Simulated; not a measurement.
Notes on a calculation: PdSb in the zincblende structure

Method: r²SCAN, scalar-relativistic; no spin polarisation; PAW, 500 eV, Γ-centred 10×10×10 mesh, 0.05 eV Gaussian smearing. The datasets are the program's generated set soft_2.

The start was a prototype's sites filled with these elements. The Crystallography Open Database lists the compound in space group P63/mmc, so this is a trial structure.

Starting cell:

```
Pd Sb
1.0
     0.00000    2.71184    2.71184
     2.71184    0.00000    2.71184
     2.71184    2.71184    0.00000
Pd Sb
1 1
Direct
  0.00000 0.00000 0.00000
  0.25000 0.25000 0.25000
```

The first steps of the search for zero pressure:

```csv
run,level,k-mesh,kind,V (Å³/atom),P (GPa),gap on the mesh (eV)
1,"PBE, 420 eV",6×6×6,fixed cell,19.94,47.7,metal
2,"PBE, 420 eV",6×6×6,fixed cell,22.34,22.9,metal
```

Problem. At which volume does r²SCAN reach zero pressure?

Solution. 26.41 Å³/atom, about 32.4 % over the start.

The steps that followed:

```csv
run,level,k-mesh,kind,V (Å³/atom),P (GPa),E − E(final) (meV/atom),gap on the mesh (eV)
3,"PBE, 420 eV",6×6×6,fixed cell,25.02,7.2,–,metal
4,"PBE, 420 eV",6×6×6,fixed cell,27.14,0.0,–,metal
5,r²SCAN,10×10×10,fixed cell,27.14,-2.0,4.8,metal
6,r²SCAN,10×10×10,fixed cell,26.77,-1.0,1.2,metal
7,r²SCAN,10×10×10,fixed cell,26.41,0.0,0.0,metal
```

Cell and atoms are those of this level's equilibrium.

The final structure (symmetry read at 0.01 Å). Symmetry: F-43m, No. 216, cubic system. The conventional cell has a = 5.956 Å, b = 5.956 Å, c = 5.956 Å, α = 90.00°, β = 90.00°, γ = 90.00°. Pd (site symmetry -43m) has 4 Sb at 2.58 Å as nearest neighbours. Sb (site symmetry -43m) is surrounded by 4 Pd at 2.58 Å. (Neighbours are counted to 15 % beyond the shortest distance.)

At the final geometry the gap, band path included, is zero (metallic). The equation of state gives B0 = 81 GPa and B0′ = 5.1. Against the elements' standard states, run alike and uncorrected, the formation energy is -0.04 eV/atom. The runs in the table took roughly 0.6 core-minutes.

**Reading the result.**

With 33 valence electrons in the calculation's cell and no magnetic order, the bands, two electrons each, can't all be full or empty: band theory demands a metal. (Only strong correlation, outside this picture, could make a Mott insulator of it.)

No spin–orbit coupling, a notable omission for heavy elements. Spin polarisation wasn't tried.
